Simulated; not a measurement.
Input and command of a plane-wave DFT calculation:

```yaml
crystal:
  lattice:
    - [0.0, 2.2438097216, 2.2438097216]
    - [2.2438097216, 0.0, 2.2438097216]
    - [2.2438097216, 2.2438097216, 0.0]
  atoms:
    - { symbol: V, position: [0.0, 0.0, 0.0], spin: 4.5 }
    - { symbol: O, position: [0.25, 0.25, 0.25] }
basis:
  ecutwfc: 420
kpoints:
  mp_grid: { grid: [16, 16, 16] }
hamiltonian:
  xc: pbesol
scf:
  occupations: { method: gaussian, width: 0.1 }
  lower_state_search: "off"
output:
  forces: true
  stress: true
  eigenvalues: true
  populations: true
magnetization:
  spin_polarized: true
```

```bash
dft run input.yaml --threads 1 --pin off --max-ram 2560MiB --backend cpu --events-out ev --progress --plain --runs-dir out
```

Processor: Arm Neoverse V1, 1 thread, on a host shared with other jobs.

Task: How long does it run, and how much memory does it take?

Result: About 23 s on 1 thread of Arm Neoverse V1, with other jobs on the host, peak memory 0.39 GiB. It solves 16 bands at 145 k points (the mesh reduced by the symmetry that the task leaves, which can be less than the crystal's) with about 459 plane waves, in 15 SCF iterations.
